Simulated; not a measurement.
A run of the program:

The input input.yaml:

```yaml
crystal:
  lattice:
    - [0.0, 2.88157, 2.88157]
    - [2.88157, 0.0, 2.88157]
    - [2.88157, 2.88157, 0.0]
  atoms:
    - { symbol: Ti, position: [-0.00262, 0.004675, -0.000525] }
    - { symbol: As, position: [0.756444, 0.75369, 0.731243] }
hamiltonian:
  xc: pbe
  pseudopotentials: { kind: paw }
kpoints:
  mp_grid: { grid: [8, 8, 8] }
scf:
  occupations: { method: fermi_dirac, width: 0.05 }
output:
  forces: true
  stress: true
  eigenvalues: true
```

Potentials or basis: built-in PAW.

Run with:

```console
$ dft run input.yaml --threads 2 --pin off --max-ram 5632MiB --backend cpu --events-out ev --progress --plain --runs-dir out
```

Hardware: 2 threads of Arm Neoverse V2, on a shared host.

How long does it take, and how much memory?

Wall time 7.2 s on 2 threads of Arm Neoverse V2 (shared host), peak memory 0.51 GiB. Counts: scf iterations 7, plane waves 941, k points 260, bands 18.
